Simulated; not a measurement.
Input

```yaml
crystal:
  lattice:
    - [14.0, 0.0, 0.0]
    - [0.0, 14.4, 0.0]
    - [0.0, 0.0, 14.8]
  atoms:
    - { symbol: Ag, position: [0.5, 0.5, 0.5], spin: 1.0 }
  symmetry: { detect: false, time_reversal: true }
hamiltonian:
  xc: r2scan
  pseudopotentials:
    kind: paw
    paw:
      Ag: "pseudopotentials/Ag.paw"
basis:
  ecutwfc: 500
  fft_grid_basis: typed
kpoints:
  mp_grid: { grid: [1, 1, 1], shift: [0, 0, 0] }
magnetization:
  spin_polarized: true
scf:
  occupations: { method: fermi_dirac, width: 0.01 }
```

Terminal output

```
Engine: dft, aarch64-unknown-linux-gnu
Pseudopotentials: kind: paw
Pseudopotential: Ag, paw, valence charge 19, recommended cutoff 500 eV (meta_gga) 
Functional definition: r2SCAN
  parameter k0 = 0.174
  parameter k1 = 0.065
  parameter a1 = 4.9479
  exchange = r2scan_x(k0 = k0, k1 = k1, a1 = a1)
  correlation = r2scan_c
Crystal: 1 atoms, lattice volume = 2983.680 Å³
Basis set: ecut = 500 eV, 75747 PW (Γ), exchange–correlation on 432×432×432 points (64 copies of the dense FFT grid, shifted against one another)
Bands: 14, of which v1, the nominal top of the filled ones, is band 10 counted from 1 (9 counted from 0)
Symmetry: 1 space group operations
k-points: 1
Non-local potential: Ag, projectors of the file, l = 0: 3, l = 1: 2, l = 2: 2, l = 3: 1
PAW form: soft (Blöchl's): semilocal exchange-correlation on the pseudo side does not see the compensation charge
PAW frozen core: Ag, regenerated for the run's functional (the file was generated under x = pbe(κ = 0.804, μ = 0.2195149727645171), c = pbe(β = 0.06672455060314922))
PAW one-centre angular grid: Ag, 590 points (default); XC on 160 Gauss nodes
Initial density: superposition of atomic densities (neutral atoms: chi_scale 0, normalization atom)
Starting moments: Σ|m| = 1 μB on 1 of 1 site
Initial wavefunctions: pseudopotential atomic-orbital guess
Functional: x = r2scan, c = r2scan; τ floored in thin density (d = 2e-4 eV/Å³)
iter 1 solved again at ethr=9.36e-5 eV; its pass at ethr=3.10e-3 eV (dr2=1.78e-2 eV) is discarded
SCF iter   1: F=—  HF=-7600.625219 eV  |F-HF|=—  |Δ(HF+E_count)|=         —  Δρ=4.94e-3 (↑4.36e-3 ↓4.94e-3)  dr2=1.88e-2  dr2_τ=1.37e-2  dr2_m=5.90e-1  M=1.000 μB ∫|m|=1.000 μB  β_m=0.30  ethr=9.36e-5  ⟨swp⟩=1.0  Hψ=232  notcnv=0
spin=Collinear: Resta preconditioning applied to the charge; magnetization (m = ρ↑ − ρ↓) channel mixes plain (no charge-response kernel on spin).
SCF iter   2: F=—  HF=-7600.804753 eV  |F-HF|=—  |Δ(HF+E_count)|=   1.80e-1  Δρ=3.52e-3 (↑3.45e-3 ↓3.52e-3)  dr2=2.45e-3  dr2_τ=8.08e-3  dr2_m=3.31e-1  M=1.000 μB ∫|m|=1.000 μB  β_m=0.30  ethr=9.36e-5  ⟨swp⟩=5.5  Hψ=74  notcnv=0  κ⁻¹=1.0e0(r=1)
spin-set hold released at iteration 2 (site moments show no strong build): the magnetisation degrees of freedom join the quasi-Newton model from the next iteration; the mixer history was kept
SCF iter   3: F=—  HF=-7600.921992 eV  |F-HF|=—  |Δ(HF+E_count)|=   1.17e-1  Δρ=2.63e-3 (↑2.63e-3 ↓2.62e-3)  dr2=5.63e-4  dr2_τ=4.55e-3  dr2_m=1.88e-1  M=1.000 μB ∫|m|=1.001 μB  β_m=1.20  ethr=1.29e-5  ⟨swp⟩=5.5  Hψ=83  notcnv=0  κ⁻¹=3.3e-2(r=2)
SCF iter   4: F=—  HF=-7601.074552 eV  |F-HF|=—  |Δ(HF+E_count)|=   1.53e-1  Δρ=1.05e-4 (↑1.05e-4 ↓1.00e-4)  dr2=5.90e-4  dr2_τ=1.92e-5  dr2_m=1.15e-5  M=1.000 μB ∫|m|=1.080 μB  β_m=1.20  ethr=2.96e-6  ⟨swp⟩=8.0  Hψ=110  notcnv=0  κ⁻¹=4.6e-4(r=3)
SCF iter   5: F=—  HF=-7601.074573 eV  |F-HF|=—  |Δ(HF+E_count)|=   2.10e-5  Δρ=6.30e-5 (↑6.30e-5 ↓6.08e-5)  dr2=1.46e-4  dr2_τ=4.52e-6  dr2_m=1.16e-6  M=1.000 μB ∫|m|=1.081 μB  β_m=1.20  ethr=2.96e-6  ⟨swp⟩=5.5  Hψ=86  notcnv=0  defer=1  κ⁻¹=1.7e-4(r=4)
SCF iter   6: F=—  HF=-7601.074740 eV  |F-HF|=—  |Δ(HF+E_count)|=   1.67e-4  Δρ=1.44e-5 (↑1.20e-5 ↓1.44e-5)  dr2=5.48e-6  dr2_τ=2.67e-7  dr2_m=7.66e-7  M=1.000 μB ∫|m|=1.081 μB  β_m=1.20  ethr=7.69e-7  ⟨swp⟩=4.5  Hψ=70  notcnv=0  defer=1  κ⁻¹=5.2e-5(r=5)
SCF iter   7: F=—  HF=-7601.074868 eV  |F-HF|=—  |Δ(HF+E_count)|=   1.28e-4  Δρ=4.52e-6 (↑4.52e-6 ↓2.94e-6)  dr2=1.51e-6  dr2_τ=2.40e-8  dr2_m=8.22e-8  M=1.000 μB ∫|m|=1.082 μB  β_m=1.20  ethr=2.89e-8  ⟨swp⟩=3.0  Hψ=63  notcnv=0  defer=1  κ⁻¹=1.7e-6(r=6)
SCF iter   8: F=—  HF=-7601.074891 eV  |F-HF|=—  |Δ(HF+E_count)|=   2.38e-5  Δρ=2.03e-6 (↑2.03e-6 ↓1.73e-6)  dr2=5.40e-7  dr2_τ=9.02e-9  dr2_m=3.63e-9  M=1.000 μB ∫|m|=1.082 μB  β_m=1.20  ethr=7.95e-9  ⟨swp⟩=3.0  Hψ=60  notcnv=0  defer=1  κ⁻¹=8.4e-7(r=7)
SCF iter   9: F=—  HF=-7601.074897 eV  |F-HF|=—  |Δ(HF+E_count)|=   5.87e-6  Δρ=7.21e-7 (↑7.21e-7 ↓6.69e-7)  dr2=4.07e-9  dr2_τ=2.89e-10  dr2_m=9.58e-9  M=1.000 μB ∫|m|=1.083 μB  β_m=1.20  ethr=5.26e-10  ⟨swp⟩=1.0  Hψ=100  notcnv=0  κ⁻¹=3.5e-8(r=8)
SCF iter  10: F=—  HF=-7601.074903 eV  |F-HF|=—  |Δ(HF+E_count)|=   5.34e-6  Δρ=2.78e-7 (↑2.78e-7 ↓2.01e-7)  dr2=1.48e-9  dr2_τ=1.19e-10  dr2_m=2.80e-10  M=1.000 μB ∫|m|=1.083 μB  β_m=1.20  ethr=2.14e-11  ⟨swp⟩=3.5  Hψ=80  notcnv=0  κ⁻¹=2.7e-9(r=8)
SCF iter  11: F=-7601.074903 eV  HF=-7601.074903 eV  |F-HF|=7.34e-8  |Δ(HF+E_count)|=   3.85e-7  Δρ=1.30e-7 (↑1.30e-7 ↓1.06e-7)  dr2=2.28e-10  dr2_τ=1.93e-11  dr2_m=1.46e-10  M=1.000 μB ∫|m|=1.083 μB  ethr=7.79e-12  ⟨swp⟩=3.5  Hψ=80  notcnv=0
SCF 1 converged in 11 iterations: F = -7601.074903 eV  dr2 = 2.28e-10
iteration 11: the least curvature of the free energy that was read at this close is 0.555 (0.771 in the run's own bands): not negative
this state was not tested for a lower state beside it, because the mixer in use, unlike msr1, does not test its closes by its own steps (another_mixer; see scf.mixing.algorithm and scf.lower_state_search)
SCF converged after 11 iterations
Magnetization: 1.0000 μB (10.0000 up, 9.0000 down)
Absolute magnetization: 1.0852 μB (∫|ρ↑−ρ↓|, with the PAW one-centre terms)
Spin contamination: 0.0030 ħ² per cell (⟨S²⟩ above its minimum at these occupations)
Per-site moments (μB) at R_I (Å): [(0.9999672810111573, 5.775)]
Free energy (F): -7601.074903 eV
Harris-Foulkes:  -7601.074903 eV  (|F-HF|=7.34e-8)
Internal energy: -7601.074903 eV  (E = F + TS)
E sigma→0 (E₀):  -7601.074903 eV
Fermi energy:    -4.084792 eV
--- Per-component energies (eV) ---
  E_band       = -634.967368
  E_kinetic    = 529.524641
  E_local      = -6627.633800  (includes V_loc(G=0)·N_el)
  E_nonlocal   = 84.501149
  E_hartree    = 3025.870369
  E_xc         = -174.776109
  E_vxc        = -259.888697  (∫ρ·V_xc dr)
  E_paw        = -3926.202351  (= ΣΔE_a)
  E_vpaw       = -433.753584  (= ΣTr[D̂ρ^β])
  E_aug_tail   = 0.000061  (compensation charges beyond the density's cutoff)
  E_vtau       = 20.542149  (kinetic-family band-sum trace: ∫τ·v_τ [+ j·A + Jᵃ·Aᵃ] dr)
  E_ewald      = -511.849552
  E_core_change = -0.509311  (= ΣΔE_core)
  E_smearing   = -0.000000  (= −TS)
  E_closure    = 0.000000  (closes the sum)
  Σ components = -7601.074903   (vs F -7601.074903, Δ=0.00e0)
--- Band table (eV) ---
  k-point 0 ↑: bands = ["-97.4023", "-60.0692", "-60.0692", "-60.0692", "-7.5911", "-7.5911", "-7.5911", "-7.5911", "-7.5911", "-4.8343", "-0.4634", "-0.4623", "-0.4610", "0.1912"]
  k-point 0 ↓: bands = ["-97.4191", "-60.0924", "-60.0923", "-60.0923", "-7.3743", "-7.3743", "-7.3743", "-7.3743", "-7.3743", "-3.3353", "0.1472", "0.2178", "0.2259", "0.2350"]
```

Launched by

```sh
dft run input.yaml --threads 4 --pin off --max-ram 8192MiB --backend cpu --events-out ev --progress --plain --runs-dir out
```

On 4 threads of Arm Neoverse V1 (shared host) this took about 450 s of wall time and 1800 s of CPU time, with 5.8 GiB at the peak.
